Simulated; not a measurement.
## EuF2 (fluorite structure)

Computed with an electronic-structure code (plane waves, PAW): PBE+U, U_eff = 8.0 eV (Dudarev form) on Eu f, fully localised double counting, collinear spin, scalar-relativistic, 420 eV, PAW set soft_2, 6×6×6 mesh, Gaussian smearing of 0.05 eV.

```
Eu F
1.0
     0.00000    2.89800    2.89800
     2.89800    0.00000    2.89800
     2.89800    2.89800    0.00000
Eu F
1 2
Direct
  0.00000 0.00000 0.00000
  0.25000 0.25000 0.25000
  0.75000 0.75000 0.75000
```

The structure type is one reported for this compound, at the reported volume.

Cell and atoms stay fixed. Atoms count from 1 in the text and from 0 in parts of the program's output.

Two runs on this cell converged from different starts. The ends of their outputs, energies left out (λ are the eigenvalues of a shell's occupation matrix):

Run A:

```
Magnetization: 7.0000 μB (19.0000 up, 12.0000 down)
Absolute magnetization: 7.0617 μB (∫|ρ↑−ρ↓|, with the PAW one-centre terms)
Per-site moments (μB) at R_I (Å): [(6.76854, 1.03527), (-0.00549, 1.03527), (-0.00549, 1.03527)]
Fermi energy:    9.897156 eV
--- Forces (eV/Å), atoms counted from 1 ---
  atom   1  Eu     0.00000000     0.00000000     0.00000000
  atom   2  F      0.00000000     0.00000000     0.00000000
  atom   3  F      0.00000000     0.00000000     0.00000000
--- Stress (GPa, compression-positive) ---
        4.451015       0.000000       0.000000
        0.000000       4.451015       0.000000
        0.000000       0.000000       4.451015
  P = ⅓ Tr σ = 4.4510 GPa (44.510 kbar)
--- Löwdin populations: 3 sites ---
  site symbol       q [e]    m [muB]
     0     Eu     16.1441     7.0116
     1      F      7.4074    -0.0080
     2      F      7.4074    -0.0080
--- Occupation matrices: 1 shell (run DFT+U table (all-electron-ortho-atomic); ε = 1.23e-4) ---
  Eu0 f_4F up     Tr n = 6.9939  λ = 0.999 0.999 0.999 0.999 1.000 1.000 1.000
  Eu0 f_4F dn     Tr n = 0.0182  λ = 0.002 0.002 0.002 0.002 0.002 0.002 0.006
```

Run B:

```
Magnetization: 3.0000 μB (17.0000 up, 14.0000 down)
Absolute magnetization: 3.0433 μB (∫|ρ↑−ρ↓|, with the PAW one-centre terms)
Per-site moments (μB) at R_I (Å): [(2.91107, 1.03527), (-0.00433, 1.03527), (-0.00433, 1.03527)]
Fermi energy:    10.934678 eV
--- Forces (eV/Å), atoms counted from 1 ---
  atom   1  Eu     0.00000000     0.00000000     0.00000000
  atom   2  F      0.00000000     0.00000000     0.00000000
  atom   3  F      0.00000000     0.00000000     0.00000000
--- Stress (GPa, compression-positive) ---
        3.268922       0.000000       0.000000
        0.000000       3.268204       0.000000
        0.000000       0.000000       2.897310
  P = ⅓ Tr σ = 3.1448 GPa (31.448 kbar)
--- Löwdin populations: 3 sites ---
  site symbol       q [e]    m [muB]
     0     Eu     16.1571     3.0086
     1      F      7.4017    -0.0047
     2      F      7.4017    -0.0047
--- Occupation matrices: 1 shell (run DFT+U table (all-electron-ortho-atomic); ε = 2.00e-2, under-converged) ---
  Eu0 f_4F up     Tr n = 5.0055  λ = 0.002 0.007 0.999 0.999 1.000 1.000 1.000
  Eu0 f_4F dn     Tr n = 2.0115  λ = 0.002 0.002 0.002 0.002 0.007 0.998 0.998
```

Which run lies higher in energy, by how much, and why?

Run B, by 1920.2 meV/atom. Run B has a gap of 1.53 eV and a whole-number cell moment of 3 μB, as a collinear insulator must have; run A has a gap of 3.44 eV and a whole-number cell moment of 7 μB, as a collinear insulator must have. Run B kept 8 symmetry operations, run A 48. Flag on run B: occupations loosely converged. On Eu1, N↑ − N↓ is 2.99 in size in run B against 6.98 in run A: with fewer parallel spins, run B lacks part of the exchange energy behind Hund's first rule. With J = 0 the Hubbard energy is (U/2) Σ λ(1 − λ), a penalty on fractional natural occupations. The sums Σ λ(1 − λ) over the cell's shells are 0.02 for run A and 0.03 for run B, which at U/2 = 4.00 eV give 0.10 and 0.13 eV per cell. The two differ by 0.03 eV, within U times the program's tolerance on the occupations (0.02), so the Hubbard term itself makes little of the difference of 5.76 eV per cell, though U shapes both states.

With one Eu ion in the cell, Eu moments can't oppose each other.

In the lower state the fixed cell carries a pressure of 4.5 GPa (the cell is smaller than this level of theory would relax to); relaxing would change energies and could change the order of close states.

Run B started from: random orbitals: single harmonics, lower spin (5+2 electrons), moments Eu1 3.00 μB, occupations held for 12 iterations. Run A started from atoms, symmetry kept, no search, moments Eu1 7.00 μB. At this level the cell was started in 7 ways. Run A holds the lowest state found for this cell, which doesn't make it the ground state. In the lowest free state the Eu 4f shell holds 7.01 electrons, the count of the divalent ion that the formula's charges ask for. Spin–orbit coupling is left out. U is one value of a scan, not fitted to this compound, so the states needn't resemble the real material's. The program marks an occupation table as loosely converged. A gap on the mesh alone may shrink between mesh points.

Timing: 11 timed runs behind this (inputs of 3 atoms) took 5.3 s to 3.3 min of wall time each (median 7.7 s), on 2 threads of Arm Neoverse N1. Launch command: `dft run input.yaml --threads 2 --pin off --max-ram 3072MiB --backend cpu --events-out ev --progress --plain --runs-dir out`. The hosts were shared, and the program was a development build.
